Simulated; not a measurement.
## Rb3HSe2O8: ⁸⁵Rb NMR of the central transition

Cell: an entry of the Crystallography Open Database (COD) whose atoms were relaxed with PBE, the cell held.

Space group C2/c (No. 15); a = 15.3206, b = 6.0490, c = 10.4019 Å, β = 102.83°.

| site | Wyckoff | site symmetry | x | y | z |
| --- | --- | --- | --- | --- | --- |
| Rb1 | 4e | 2 | 0.5000 | 0.7431 | 0.7500 |
| Rb3 | 8f | 1 | 0.6927 | 0.7656 | 0.1513 |
| H | 4a | -1 | 0.0000 | 0.0000 | 0.5000 |
| Se | 8f | 1 | 0.6171 | 0.2731 | 0.9628 |
| O13 | 8f | 1 | 0.1585 | 0.9887 | 0.8989 |
| O17 | 8f | 1 | 0.5039 | 0.3264 | 0.9413 |
| O21 | 8f | 1 | 0.6557 | 0.2562 | 0.1241 |
| O25 | 8f | 1 | 0.6289 | 0.0406 | 0.8860 |

One atom of each set is listed; the run and its k-mesh use a cell of 28 atoms with edges of 8.24, 8.24, 10.40 Å.

All values are calculated (DFT, r2SCAN, plane waves and PAW, scalar-relativistic, 500 eV cutoff, Γ-centred 4×4×2 k-points, Fermi–Dirac smearing 0.02 eV), not measured.

⁸⁵Rb has I = 5/2 and Q = 276.0 mb (Pyykkö 2018); at 9.4 T its Larmor frequency is ν₀ = 38.8 MHz. Only the quadrupole interaction is simulated: positions count from each site's isotropic chemical shift, and shift anisotropy, dipolar and J coupling are left out.

Problem. Simulate the second-order pattern (static powder, Gaussian broadening 20 kHz) of site Rb1 (10 O at 2.81–3.25 Å).

Solution. The calculation gives C_Q = -30.4 MHz and η = 0.15, so ν_Q = 4.55 MHz and the centre of gravity lies at -3705 ppm (-144 kHz).

(offset (kHz), height): (-604.0, 0), (-579.5, 0), (-555.0, 15), (-530.5, 50), (-506.1, 56), (-481.6, 60), (-457.1, 66), (-432.6, 77), (-408.1, 100), (-383.6, 87), (-359.2, 69), (-334.7, 61), (-310.2, 56), (-285.7, 53), (-261.2, 50), (-236.7, 48), (-212.3, 47), (-187.8, 45), (-163.3, 44), (-138.8, 44), (-114.3, 43), (-89.8, 43), (-65.4, 43), (-40.9, 43), (-16.4, 43), (8.1, 36), (32.6, 34), (57.1, 35), (81.5, 37), (106.0, 39), (130.5, 42), (155.0, 46), (179.5, 52), (204.0, 62), (228.4, 90), (252.9, 87), (277.4, 57), (301.9, 16), (326.4, 0), (350.9, 0)

The largest force is 0.8 eV/Å, so the atoms aren't at the calculated equilibrium and relaxing them would move these values. Without spin–orbit coupling (the program notes it for Rb) the gradients can shift by some per cent, and by up to a factor of two, as the program warns.

The run behind this (28 atoms in its input) took 3.3 min on one thread of Arm Neoverse V2, with a peak memory of 2.6 GiB. Command: `dft run input.yaml --threads 1 --pin off --max-ram 3072MiB --backend cpu --events-out ev --progress --plain --runs-dir out`. The host was shared with other jobs. The program was a development build.
